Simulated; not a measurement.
# Si, beta-Sn type: geometry optimisation

Theory: DFT, BLYP, plane waves (420 eV) with PAW, scalar-relativistic. The PAW files were generated under PBE, with cores re-solved for the functional.

k-point mesh 13×13×9, Fermi-Dirac smearing 0.1 eV, no spin polarisation. Cell and atoms relax.

Starting structure:

```yaml
crystal:
  lattice:
    - [-2.4350158441, 2.4350158441, 1.3295186509]
    - [2.4350158441, -2.4350158441, 1.3295186509]
    - [2.4350158441, 2.4350158441, -1.3295186509]
  atoms:
    - { symbol: Si, position: [0.0, 0.0, 0.0] }
    - { symbol: Si, position: [0.75, 0.25, 0.5] }
hamiltonian:
  xc: blyp
  pseudopotentials:
    kind: paw
    paw:
      Si: "pseudopotentials/Si.paw"
basis:
  ecutwfc: 420
  fft_grid_basis: typed
kpoints:
  mp_grid: { grid: [13, 13, 9], shift: [0, 0, 0] }
magnetization:
  spin_polarized: false
scf:
  occupations: { method: fermi_dirac, width: 0.1 }
relax:
  max_steps: 60
  f_tol: 0.01
  cell: {}
output:
  write_density: true
  write_potential: true
  elf: true
  volumetric_format: npy
```

Task: The pressure at the start is 4.1 GPa. By how much does the volume change?

Result: From 15.77 to 16.58 Å³ per atom, 5.2 %. The final cell has a = 4.888 Å, c = 2.776 Å (c/a = 0.568).

Task: How much energy does the relaxation gain?

Result: 12.9 meV per atom.

Path of the relaxation (the plane waves are chosen anew near the end, which can shift the energy a little):

| step | E − E(final) (meV/atom) | V (Å³/atom) | P (GPa) | max force (eV/Å) |
| --- | --- | --- | --- | --- |
| 0 | 12.93 | 15.766 | 4.14 | 0.004 |
| 1 | 2.33 | 16.355 | 0.88 | 0.003 |
| 2 | 0.81 | 16.561 | -0.06 | 0.000 |
| 3 | 0.39 | 16.566 | 0.06 | 0.002 |
| 4 | 0.29 | 16.575 | -0.01 | 0.001 |
| 5 | 0.00 | 16.575 | 0.02 | 0.001 |
| 6 | 0.00 | 16.583 | 0.00 | 0.000 |
| 7 | 0.00 | 16.583 | 0.00 | 0.000 |

The k-point mesh keeps fewer symmetry operations than the starting structure has, so the cell can leave it.

Time and hardware: the BLYP relaxation behind this (2 atoms in its input) took 21 s of wall time on 2 threads (processor not recorded). The program was a development build.
